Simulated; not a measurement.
# Gaps and decay in MgS/ZnSe stacks, part 2 of 3

Aim: gap, minibands and decay constants of MgS/ZnSe superlattices of several periods. The crystals are MgS zinc blende(111) and ZnSe zinc blende(111), on a common net of side 4.031 Å (+0.0 % and -0.7 % against typed lattice constants near PBE's). Layer spacings come from each crystal relaxed along the normal on that net, and the joins take the mean spacing. The stacks are then relaxed. The first steps treat the bulk crystals alone.

PBE DFT, plane waves, PAW files (the session's first sound run).

So far, gap on path (eV): step 3 (the bulk crystal and its band edges, strain 0.0001, crystal MgS zinc blende(111)) 3.37; step 5 (band edges, strain -0.0068, crystal ZnSe zinc blende(111)) 1.17; step 7 (band edges of the superlattice, atomic layers of each crystal 6×6, k-mesh 8×8×2) 1.64.

## 8. Minibands and complex bands along the stacking, atomic layers of each crystal 6×6, k-mesh 8×8×2

This step: PBE DFT, plane waves, PAW files; complex bands by layer matching along the plane's normal.

The whole cell is now the period, so open channels are minibands and Im kz is the decay through the stack.

input.yaml reads:

```yaml
crystal:
  lattice:
    - [4.031, 0.0, 0.0]
    - [-2.0155, 3.4909484027, 0.0]
    - [0.0, 0.0, 19.8267789917]
  atoms:
    - { symbol: S, position: [0.0, 0.0, -0.0021477161] }
    - { symbol: Mg, position: [0.3333333333, 0.6666666667, 0.0379290636] }
    - { symbol: S, position: [0.3333333333, 0.6666666667, 0.1625700995] }
    - { symbol: Mg, position: [0.6666666667, 0.3333333333, 0.2038237559] }
    - { symbol: S, position: [0.6666666667, 0.3333333333, 0.3283953913] }
    - { symbol: Mg, position: [0.0, 0.0, 0.3694389751] }
    - { symbol: Se, position: [0.0, 0.0, 0.5007420377] }
    - { symbol: Zn, position: [0.3333333333, 0.6666666667, 0.5436876514] }
    - { symbol: Se, position: [0.3333333333, 0.6666666667, 0.6687113349] }
    - { symbol: Zn, position: [0.6666666667, 0.3333333333, 0.7108838045] }
    - { symbol: Se, position: [0.6666666667, 0.3333333333, 0.836043157] }
    - { symbol: Zn, position: [0.0, 0.0, 0.8788428033] }
kpoints:
  mp_grid: { grid: [8, 8, 2] }
scf:
  occupations: { method: fixed }
  max_iter: 120
hamiltonian:
  xc: pbe
output:
  eigenvalues: true
  transmission:
    leads: [[0, 0]]
    kpoints: [[0.0, 0.0], [0.5, 0.0]]
    e_range: [-1.5, 3.14]
    de: 0.07
```

Run with:

```console
$ dft run input.yaml --threads 4 --pin off --max-ram 8192MiB --backend cpu --events-out ev --progress --plain --runs-dir out
```

Elapsed: 23 s, on 4 threads of Arm Neoverse V2, shared host; peak memory 0.88 GiB.

This step gave:

```
decay constant at the filling level, zone centre          : 0.1535 Å⁻¹
decay constant at the filling level, slowest listed point : 0.1535 Å⁻¹
```

Lower lead, k parallel (0, 0); values up to 0.909 1/Å, a degenerate pair printed once or twice; energies at which all values exceed this have no row. Table of Im kz of the slowest decaying states by energy, zero at the highest filled level on the SCF mesh:

```
energy (eV)  decay 1 (Å⁻¹)  decay 2 (Å⁻¹)  decay 3 (Å⁻¹)
      -1.50          0.254              -              -
      -1.36         0.0466          0.303              -
      -1.15         0.0736          0.392              -
      -1.01         0.0784          0.426              -
      -0.87         0.0746          0.425              -
      -0.73         0.0577          0.394              -
      -0.52          0.309              -              -
      -0.38         0.0453          0.325              -
      -0.24         0.0922          0.296              -
      -0.10          0.116          0.347              -
      -0.03          0.125          0.310              -
       0.11          0.138          0.412              -
       0.25          0.147          0.478              -
       0.39          0.153          0.519              -
       0.60          0.156          0.561              -
       0.74          0.155          0.581              -
       0.88          0.151          0.597              -
       1.02          0.145          0.610              -
       1.23          0.128          0.624              -
       1.37          0.109          0.631          0.894
       1.51         0.0801          0.637          0.860
       1.72          0.642          0.806              -
       1.86         0.0179          0.644          0.768
       2.00         0.0577          0.645          0.728
       2.14         0.0616          0.644          0.686
       2.35         0.0104          0.613          0.642
       2.49          0.553          0.640              -
       2.63         0.0343          0.468          0.636
       2.77         0.0889          0.382          0.632
       2.98         0.0674          0.377          0.624
       3.12          0.244          0.618              -
```

Lower lead, k parallel (0.5, 0); values up to 0.909 1/Å, a degenerate pair printed once or twice; energies at which all values exceed this have no row. The Im kz of the slowest decaying states by energy, zero at the highest filled level on the SCF mesh:

```
energy (eV)  decay 1 (Å⁻¹)  decay 2 (Å⁻¹)  decay 3 (Å⁻¹)  decay 4 (Å⁻¹)
      -1.50         0.0672          0.120          0.263              -
      -1.29         0.0872         0.0999          0.290              -
      -1.15         0.0596          0.165          0.304              -
      -0.94          0.101          0.189          0.321              -
      -0.73          0.171          0.281          0.333              -
      -0.59          0.198          0.339          0.342              -
      -0.38          0.226          0.346          0.399              -
      -0.24          0.240          0.348          0.428              -
      -0.03          0.257          0.351          0.461              -
       0.18          0.268          0.351          0.486              -
       0.32          0.274          0.350          0.500          0.908
       0.53          0.279          0.347          0.516          0.877
       0.74          0.282          0.342          0.529          0.846
       0.88          0.282          0.338          0.536          0.824
       1.09          0.280          0.330          0.544          0.791
       1.30          0.276          0.319          0.549          0.757
       1.44          0.271          0.311          0.552          0.734
       1.65          0.262          0.296          0.554          0.698
       1.86          0.250          0.279          0.554          0.660
       2.00          0.240          0.265          0.553          0.633
       2.21          0.220          0.241          0.551          0.592
       2.35          0.204          0.221          0.548          0.562
       2.56          0.170          0.184          0.516          0.544
       2.77          0.106          0.132          0.466          0.537
       2.91         0.0667          0.430          0.532              -
       3.12         0.0429         0.0785          0.371          0.524
```

At the listed wavevectors the last open channel is at -0.45 eV and the next at +1.65 eV on the grid, wider than the gap, since narrow bands can fall between grid energies. At +0.81 eV, the grid energy nearest the filling level (the middle of the gap on the SCF mesh), the slowest state at the listed wavevectors decays with κ = 0.153 Å⁻¹, its amplitude falling by e over 6.5 Å.

## 9. Relaxation, stack MgS 4 / ZnSe 8, atomic layers of each crystal 4×8

This step: PBE DFT, plane waves, PAW files.

System of this step: MgS (4) / ZnSe (8). The cell holds 12 atoms: 2 S, 2 Mg, 4 Se and 4 Zn. Its edges and angles: a = 4.031 Å, b = 4.031 Å, c = 19.859 Å, α = 90.0°, β = 90.0°, γ = 120.0°. Regions: 0: MgS, 4 atoms (2 S and 2 Mg); 1: ZnSe, 8 atoms (4 Se and 4 Zn). The structure's axis is c.

input.yaml reads:

```yaml
crystal:
  lattice:
    - [4.031, 0.0, 0.0]
    - [-2.0155, 3.4909484027, 0.0]
    - [0.0, 0.0, 19.8585229819]
  atoms:
    - { symbol: S, position: [0.0, 0.0, 0.0] }
    - { symbol: Mg, position: [0.3333333333, 0.6666666667, 0.0413549142] }
    - { symbol: S, position: [0.3333333333, 0.6666666667, 0.1656009953] }
    - { symbol: Mg, position: [0.6666666667, 0.3333333333, 0.2069559094] }
    - { symbol: Se, position: [0.6666666667, 0.3333333333, 0.3315285117] }
    - { symbol: Zn, position: [0.0, 0.0, 0.3738288906] }
    - { symbol: Se, position: [0.0, 0.0, 0.4987280141] }
    - { symbol: Zn, position: [0.3333333333, 0.6666666667, 0.5410283929] }
    - { symbol: Se, position: [0.3333333333, 0.6666666667, 0.6659275165] }
    - { symbol: Zn, position: [0.6666666667, 0.3333333333, 0.7082278953] }
    - { symbol: Se, position: [0.6666666667, 0.3333333333, 0.8331270188] }
    - { symbol: Zn, position: [0.0, 0.0, 0.8754273977] }
kpoints:
  mp_grid: { grid: [8, 8, 2] }
scf:
  occupations: { method: fixed }
  max_iter: 120
hamiltonian:
  xc: pbe
output:
  eigenvalues: false
  forces: true
relax:
  f_tol: 0.02
  max_steps: 40
```

Wall time 26 s (4 threads); peak memory 0.99 GiB.

The steps of the relaxation:

```
step  energy less that of the first step (eV)  largest force component (eV/Å)
   1                                   0.0000                          0.7357
   2                                  -0.0760                          0.2220
   3                                  -0.0803                          0.0295
   4                                  -0.0804                          0.0033
```

Forces are held to the 6 operations that the run works with; a distortion that breaks them can't arise in this run.

The atoms that moved most (Å):

```
atom     dx     dy      dz  length
 Mg4  0.000  0.000  -0.095   0.095
 Mg2  0.000  0.000  -0.092   0.092
  S3  0.000  0.000  -0.087   0.087
  S1  0.000  0.000  -0.065   0.065
Zn12  0.000  0.000   0.049   0.049
 Zn6  0.000  0.000   0.046   0.046
 Se7  0.000  0.000   0.044   0.044
 Se9  0.000  0.000   0.043   0.043
```

Numbers from this step:

| Property | Result |
| --- | --- |
| free energy | -40815.5334 eV |
| Fermi energy | 5.651 eV |

The largest force component on a free atom ends at 0.0033 eV/Å.

## 10. Band edges of the superlattice, atomic layers of each crystal 4×8, k-mesh 8×8×2

Another period, with its own band edges.

input.yaml reads:

```yaml
crystal:
  lattice:
    - [4.031, 0.0, 0.0]
    - [-2.0155, 3.4909484027, 0.0]
    - [0.0, 0.0, 19.8585229819]
  atoms:
    - { symbol: S, position: [0.0, 0.0, -0.0032612449] }
    - { symbol: Mg, position: [0.3333333333, 0.6666666667, 0.0367340662] }
    - { symbol: S, position: [0.3333333333, 0.6666666667, 0.1612085212] }
    - { symbol: Mg, position: [0.6666666667, 0.3333333333, 0.2021790222] }
    - { symbol: Se, position: [0.6666666667, 0.3333333333, 0.3332721322] }
    - { symbol: Zn, position: [0.0, 0.0, 0.376130452] }
    - { symbol: Se, position: [0.0, 0.0, 0.5009608636] }
    - { symbol: Zn, position: [0.3333333333, 0.6666666667, 0.5430676062] }
    - { symbol: Se, position: [0.3333333333, 0.6666666667, 0.6680820436] }
    - { symbol: Zn, position: [0.6666666667, 0.3333333333, 0.7102476358] }
    - { symbol: Se, position: [0.6666666667, 0.3333333333, 0.8351997823] }
    - { symbol: Zn, position: [0.0, 0.0, 0.8779145761] }
kpoints:
  mp_grid: { grid: [8, 8, 2] }
  band_path: { path: [VBM, CBM], npoints: 24 }
scf:
  occupations: { method: fixed }
  max_iter: 120
hamiltonian:
  xc: pbe
output:
  eigenvalues: true
  write_potential: true
  write_density: true
  volumetric_format: npy
```

Elapsed: 51 s, on 4 threads; peak memory 1.1 GiB; 3.3 min of CPU time.

Numbers from this step:

| Quantity | Value |
| --- | --- |
| free energy | -40815.5336 eV |
| gap on the k-mesh | 1.484 eV |
| gap on path | 1.484 eV, by band count; negative where bands overlap |
| edge places on path | 0, 0 1/A along the path |

Levels at VBM (eV): -6.38, -6.38, -6.38, -6.35, -6.35, -6.34, -6.32, -6.32, -6.30, -6.30, -6.23, -6.07, -6.07, -6.04, -6.04, -6.03, -6.03, -6.02, -6.02, -6.02, -4.85, -4.02, -3.64, -2.25, -1.76, -1.54, -1.54, -1.37, -1.37, -0.66, -0.66, -0.45, -0.45, -0.30, -0.21, -0.21, 0.00, 0.00, 1.48, 2.48.

The searched edges give 1.48 eV, as on the mesh.

Between step 7 and this run (MgS (4) / ZnSe (8) and atomic layers of each crystal 4×8) the value for the gap on path moves from 1.64 eV to 1.48 eV.

## 11. Minibands and complex bands along the stacking, atomic layers of each crystal 4×8

This step: PBE DFT, plane waves, PAW files; complex bands by layer matching along the plane's normal.

Changes to input.yaml since step 10:

```diff
@@ -20,3 +20,2 @@
   mp_grid: { grid: [8, 8, 2] }
-  band_path: { path: [VBM, CBM], npoints: 24 }
 scf:
@@ -28,4 +27,6 @@
   eigenvalues: true
-  write_potential: true
-  write_density: true
-  volumetric_format: npy
+  transmission:
+    leads: [[0, 0]]
+    kpoints: [[0.0, 0.0], [0.5, 0.0]]
+    e_range: [-1.5, 2.98]
+    de: 0.06
```

Elapsed: 25 s, on 4 threads; peak memory 1 GiB.

This step gave:

- decay constant at the filling level, zone centre: 0.1301 Å⁻¹
- decay constant at the filling level, slowest listed point: 0.1301 Å⁻¹

Lower lead, k parallel (0, 0); values up to 0.9075 1/Å, a degenerate pair printed once or twice; energies at which all values exceed this have no row. The Im kz of the slowest decaying states by energy, zero at the highest filled level on the SCF mesh:

```
energy (eV)  decay 1 (Å⁻¹)  decay 2 (Å⁻¹)  decay 3 (Å⁻¹)
     -1.380          0.313              -              -
     -1.200         0.0318          0.430              -
     -1.020         0.0557          0.421              -
     -0.780         0.0548          0.333              -
     -0.600         0.0155          0.229              -
     -0.420          0.184              -              -
     -0.180         0.0663          0.177              -
      0.000         0.0302         0.0986              -
      0.180          0.116          0.376              -
      0.420          0.128          0.463              -
      0.600          0.131          0.504              -
      0.780          0.129          0.533              -
      1.020          0.117          0.562              -
      1.200         0.0988          0.577          0.892
      1.380         0.0645          0.589          0.847
      1.620          0.600          0.782              -
      1.800         0.0217          0.605          0.730
      1.980         0.0450          0.608          0.674
      2.220          0.588          0.609              -
      2.400          0.506          0.607              -
      2.580         0.0454          0.383          0.605
      2.820          0.217          0.599              -
```

[end of part 2 of 3]

[Logs are printed without paths, hosts, clocks, repeated set-up lines and the standing remarks that a program may print on its own settings, such as how far it seeks lower states.]

[Hosts, paths, dates, database ids (printed as entryN), source tags and the programs' standing remarks are cut or masked in the printed files.]
